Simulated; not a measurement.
## BPd₂: relaxed-ion elastic tensor

All numbers below come from DFT PBE, scalar-relativistic, plane waves, PAW. Settings: 420 eV plane-wave cutoff, Γ-centred 6×6×10 mesh, Gaussian smearing of 0.10 eV. No spin polarisation.

The cell, relaxed at this level:
```xyz
6
Lattice="4.7756 0.0000 0.0000 0.0000 5.1470 0.0000 0.0000 0.0000 3.1497" Properties=species:S:1:pos:R:3 pbc="T T T"
B     2.3878    2.5735    1.5749
B     0.0000    0.0000    0.0000
Pd    3.5577    3.3800    0.0000
Pd    1.2179    1.7670    0.0000
Pd    1.1699    4.3406    1.5749
Pd    3.6057    0.8065    1.5749
```

The cell has the marcasite type, in a space group that the part of the Crystallography Open Database at hand lists for this formula; it was reached from a generator's guess. In a metal, frequencies and elastic constants depend on the k mesh and the smearing, soft modes and shear constants most.

Question: Give the relaxed-ion elastic constants (GPa, Voigt order xx yy zz yz xz xy, on the Cartesian axes of the cell above).

Answer:
```
210.8 172.1 131.0   0.0   0.0   0.0
172.1 224.5 136.5   0.0   0.0   0.0
130.8 136.5 234.9   0.0   0.0   0.0
  0.0   0.0   0.0  46.6   0.0   0.0
  0.0   0.0   0.0   0.0  41.8   0.0
  0.0   0.0   0.0   0.0   0.0  89.9
```

Question: Is the crystal stable against homogeneous strain?

Answer: Yes: the least eigenvalue of the tensor is 41.8 GPa.

Question: And the moduli of a polycrystal (Hill averages)?

Answer: B = 172 GPa, G = 47 GPa, E = 128 GPa, ν = 0.38.

Cost: the PBE elastic-constant run behind this (6 atoms in its input) took 21 min of wall time on one thread of Arm Neoverse V2, with a peak memory of 0.67 GiB. Command: `dft run input.yaml --threads 1 --pin off --max-ram 2560MiB --backend cpu --events-out ev --progress --plain --runs-dir out`. The host was shared, and the program was a development build.
